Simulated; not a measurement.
# Li3Y: from a trial structure to a relaxed crystal

Level of theory: DFT PBE, scalar-relativistic, plane waves, PAW. Cutoff 420 eV, Γ-centred k mesh, Gaussian smearing, no spin polarisation in the final step.

The start puts Li3Y on the sites of a reported YCd3 cell (Cmcm, No. 63), with Li in place of Cd, at a guessed volume.

```yaml
crystal:
  lattice:
    - [3.49684, -5.39319, 0.00000]
    - [3.49684, 5.39319, 0.00000]
    - [0.00000, 0.00000, 4.80244]
  atoms:
    - { symbol: Li, position: [0.17510, 0.82490, 0.25000] }
    - { symbol: Li, position: [0.82490, 0.17510, 0.75000] }
    - { symbol: Li, position: [0.11790, 0.30790, 0.25000] }
    - { symbol: Li, position: [0.88210, 0.69210, 0.75000] }
    - { symbol: Li, position: [0.30790, 0.11790, 0.75000] }
    - { symbol: Li, position: [0.69210, 0.88210, 0.25000] }
    - { symbol: Y, position: [0.63210, 0.36790, 0.25000] }
    - { symbol: Y, position: [0.36790, 0.63210, 0.75000] }
```

Cell and atoms relax at zero pressure; the relaxation can't lower the symmetry of the start.

Energies over the elements count from the elements' standard structures at the same level, with no empirical corrections.

Which crystal results?

It keeps Cmcm (No. 63), but not the shape of the type it started on. Conventional cell: a = 10.318 Å, b = 10.565 Å, c = 3.448 Å. Li on Wyckoff site c (2 atoms of the primitive cell) is coordinated by 6 Li at 2.79–2.95 Å, 2 Y at 3.22 Å and 4 Li at 3.37–3.45 Å; around Li on Wyckoff site g (4 atoms of the primitive cell) lie 9 Li at 2.95–3.45 Å, 2 Y at 3.27 Å and 1 Y at 3.49 Å (next Y at 3.89 Å); Y has 6 Li at 3.22–3.27 Å, 4 Y at 3.40–3.45 Å, 2 Li at 3.49 Å and 2 Li at 3.89 Å.

```xyz
8
Lattice="5.1591 -5.2827 0.0000 5.1591 5.2827 0.0000 0.0000 0.0000 3.4477" Properties=species:S:1:pos:R:3 pbc="T T T"
Li    5.1591    4.1846    0.8619
Li    5.1591   -4.1846    2.5857
Li    2.3894    1.2752    0.8619
Li    7.9288   -1.2752    2.5857
Li    2.3894   -1.2752    2.5857
Li    7.9288    1.2752    0.8619
Y     5.1591   -1.4629    0.8619
Y     5.1591    1.4629    2.5857
```

What are its volume, energy, density and gap?

The volume per atom is 23.49 Å³, the density is 1.94 g/cm³ and the energy over the elements is 0.10 eV/atom. The gap on the 6×6×12 mesh is 0 eV (a metal).

The final run used a 6×6×12 mesh on its 8-atom cell and 0.10 eV smearing. The k mesh leaves about 4 meV/atom of noise in metals. A structure relaxed within its symmetry needn't be a true minimum. The steps took roughly 9 core-minutes in all.